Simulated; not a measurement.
# C started on a Cd site in zincblende CdTe, 64 atoms, charge 0

All numbers come from an electronic-structure code (PAW, plane waves, no spin–orbit coupling) at the single k point (¼, ¼, ¼) without its symmetry partners. The atoms were relaxed with PBEsol in a fixed cell; other functionals are single points on those atoms unless said otherwise. The valence top and gap of the host come from its small cell on a dense mesh, with the band extrema sought between the mesh points, lined up by the mean potential, PBEsol gap 0.65 eV, HSE06 gap 1.62 eV.

Cell: a = 12.979 Å, b = 12.979 Å, c = 12.979 Å, α = 90.00°, β = 90.00°, γ = 90.00°.

Nearest atoms after relaxation, from the placed atom (for vacancies from the middle of the vacant sites): Te at 2.38 Å, Te at 2.44 Å, Te at 2.44 Å, Te at 2.44 Å.

Chemical potentials μ are those of reference phases of the elements at zero temperature by the same functional (the usual solids, diamond for C, grey Sn, and the molecules H2, N2, O2, F2, Cl2, Br2 and S8).

```
functional  E(defect) − E(host) − Σ nμ + q·E_VBM (eV)  monopole (eV)  alignment (eV)  formation energy at E_F = VBM (eV)  moment (μB)              wall time, shared host
    PBEsol                                       5.58           0.00            0.00                                5.58  0 (no spin)  7.9 s on NVIDIA GB200 (relaxation)
     HSE06                                       6.23           0.00            0.00                                6.23  0 (no spin)                74 s on NVIDIA GB200
```

HSE06 one-electron levels near the gap (the ten most localised at most), from the host's valence top:

```
level (eV)  spin  filling  atoms sharing it  element of the atom with most weight
     -0.25  both     2.00              45.0                                spread
     -0.25  both     2.00              45.0                                spread
      0.41  both     2.00              11.1                                     C
```

All elements are taken at their own reference at once; growth conditions shift these energies, within the limits that competing phases set.

One k point and a cell of this size can leave errors of several tenths of an eV in such numbers.
